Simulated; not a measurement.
# Cd started on a Rb site and a Rb vacancy, 6.85 Å apart on the ideal sites in rocksalt RbBr, 63 atoms, charge 0

All numbers come from an electronic-structure code (PAW, plane waves, no spin–orbit coupling) at the single k point (¼, ¼, ¼) without its symmetry partners. The atoms were relaxed with PBEsol in a fixed cell; other functionals are single points on those atoms unless said otherwise. The valence top and gap of the host come from its small cell on a dense mesh, with the band extrema sought between the mesh points, lined up by the mean potential, PBEsol gap 4.22 eV, HSE06 gap 5.53 eV, r²SCAN gap 4.97 eV.

Cell: a = 13.700 Å, b = 13.700 Å, c = 13.700 Å, α = 90.00°, β = 90.00°, γ = 90.00°.

Nearest atoms after relaxation, from the placed atom (for vacancies from the middle of the vacant sites): Br at 2.67 Å, Br at 2.67 Å, Br at 2.94 Å, Br at 2.94 Å, Br at 2.94 Å, Br at 2.94 Å.

Chemical potentials μ are those of reference phases of the elements at zero temperature by the same functional (the usual solids, diamond for C, grey Sn, and the molecules H2, N2, O2, F2, Cl2, Br2 and S8).

```tsv
functional	E(defect) − E(host) − Σ nμ + q·E_VBM (eV)	monopole (eV)	alignment (eV)	formation energy at E_F = VBM (eV)	moment (μB)	wall time, shared host
PBEsol	4.93	0.00	0.00	4.93	0 (no spin)	16 s on NVIDIA GB300 (relaxation)
```

Estimate the formation energy and moment that HSE06 gives on these atoms.

4.85 eV at E_F = VBM, moment 0 (no spin). r²SCAN gives 5.25 eV.

HSE06 one-electron levels near the gap (the ten most localised at most), from the host's valence top:

```
level (eV)  spin  filling  atoms sharing it  element of the atom with most weight
     -0.19  both     2.00               6.3                                    Br
     -0.18  both     2.00               8.5                                    Br
     -0.18  both     2.00               8.6                                    Br
     -0.17  both     2.00               6.9                                    Br
     -0.17  both     2.00               8.0                                    Br
     -0.13  both     2.00               5.8                                    Br
     -0.07  both     2.00               7.3                                    Br
      0.01  both     2.00               5.0                                    Br
      0.11  both     2.00               4.8                                    Br
      5.01  both     0.00               6.3                                    Cd
```

r²SCAN one-electron levels near the gap (the ten most localised at most), from the host's valence top:

| level (eV) | spin | filling | atoms sharing it | element of the atom with most weight |
| --- | --- | --- | --- | --- |
| -0.17 | both | 2.00 | 6.2 | Br |
| -0.16 | both | 2.00 | 6.7 | Br |
| -0.16 | both | 2.00 | 7.5 | Br |
| -0.16 | both | 2.00 | 8.0 | Br |
| -0.15 | both | 2.00 | 7.3 | Br |
| -0.11 | both | 2.00 | 5.7 | Br |
| -0.06 | both | 2.00 | 7.0 | Br |
| 0.02 | both | 2.00 | 5.0 | Br |
| 0.12 | both | 2.00 | 4.8 | Br |
| 4.31 | both | 0.00 | 5.4 | Cd |

All elements are taken at their own reference at once; growth conditions shift these energies, within the limits that competing phases set.

One k point and a cell of this size can leave errors of several tenths of an eV in such numbers.
